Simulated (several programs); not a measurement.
Many methods on one cell: BaFCl (Janus 1T monolayer)

BaFCl as a Janus 1T monolayer, relaxed with r2SCAN in the unnamed code, was computed with several methods. The sheet's in-plane cell has a = 4.394 Å, b = 4.394 Å (γ = 120.0°), and its outermost atoms lie 2.46 Å apart along the normal. Around Ba lie 3 F at 2.67 Å and 3 Cl at 3.01 Å; around F lie 3 Ba at 2.67 Å; around Cl lie 3 Ba at 3.01 Å. All values are calculated for a non-magnetic cell, which may be hypothetical.

```yaml
crystal:
  lattice:
    - [4.39381, 0.00000, 0.00000]
    - [-2.19690, 3.80515, 0.00000]
    - [0.00000, 0.00000, 30.47720]
  atoms:
    - { symbol: Ba, position: [0.00000, 0.00000, 0.30397] }
    - { symbol: F, position: [0.33333, 0.66667, 0.33141] }
    - { symbol: Cl, position: [0.66667, 0.33333, 0.25053] }
```
Two periodic directions, a and b.

Gaps and times are for a single point on this cell. Times are rough, from shared hosts (Arm Neoverse N1; Intel Xeon 6975P-C), and each method has its own mesh and cell size. PM6 (MOPAC), PM7 (MOPAC), GFN2-xTB (tblite) treat a cluster of cells at its zone centre, which samples few k points: where these miss a band edge, the gap comes out too large for that reason alone. Gaps from k meshes are read at a limited set of points (mesh, symmetry points, PBE's band edges), so each method's own least gap may be somewhat smaller. xTB and the PM methods were fitted mostly to molecules, and can miss a solid's gap by electronvolts. Minimal bases can be far off for gaps. Times of the plane-wave rungs are withheld (a dash), since they come from other jobs, hosts and meshes; the meshes of hybrids and Hartree-Fock don't converge their gaps to the digits shown. d marks a direct gap, i an indirect one (no mark: not told apart), a dash a value that wasn't computed or didn't pass its checks.

```json
{"method": "PM7 (MOPAC)", "kind": "semi-empirical", "gap (eV)": "6.36", "atoms computed": "cluster"}
{"method": "PM6 (MOPAC)", "kind": "semi-empirical", "gap (eV)": "4.17", "atoms computed": "cluster"}
{"method": "GFN2-xTB (tblite)", "kind": "tight binding", "gap (eV)": "2.33", "atoms computed": "cluster"}
{"method": "LDA", "kind": "semilocal", "gap (eV)": "4.94 d", "atoms computed": "3", "processor time": "–"}
{"method": "light PBE (260 eV, its own mesh)", "kind": "light plane-wave", "gap (eV)": "4.86 d", "atoms computed": "3", "processor time": "9.1 s"}
{"method": "PBE", "kind": "semilocal", "gap (eV)": "4.88 d", "atoms computed": "3", "processor time": "–"}
{"method": "PBE/single zeta (GPAW)", "kind": "small basis", "gap (eV)": "4.78 i", "atoms computed": "3"}
{"method": "PBE+SOC", "kind": "semilocal", "gap (eV)": "4.83 d", "atoms computed": "3", "processor time": "–"}
{"method": "r2SCAN", "kind": "semilocal", "gap (eV)": "5.58 d", "atoms computed": "3", "processor time": "–"}
{"method": "PBE0", "kind": "hybrid", "gap (eV)": "6.69 d", "atoms computed": "3", "processor time": "–"}
{"method": "HSE06", "kind": "hybrid", "gap (eV)": "6.02 d", "atoms computed": "3", "processor time": "–"}
{"method": "Hartree-Fock", "kind": "exact exchange", "gap (eV)": "10.25 d", "atoms computed": "3", "processor time": "–"}
{"method": "LC-ωPBE", "kind": "hybrid", "gap (eV)": "10.01 d", "atoms computed": "3", "processor time": "–"}
{"method": "HSE06+SOC", "kind": "hybrid", "gap (eV)": "5.96 d", "atoms computed": "3", "processor time": "–"}
```

Against HSE06 (6.02 eV) the nearest gap at the points sampled is that of HSE06+SOC (-0.06 eV) and the farthest that of Hartree-Fock (+4.23 eV). HSE06 is only a yardstick of convenience: for gaps this wide it usually falls short of measured ones, so a larger value can be the better one.

Runs without a result: GFN1-xTB (tblite) (single point), GLLB-SC (GPAW) (single point, out of time).

Only the rows marked +SOC include spin-orbit coupling.
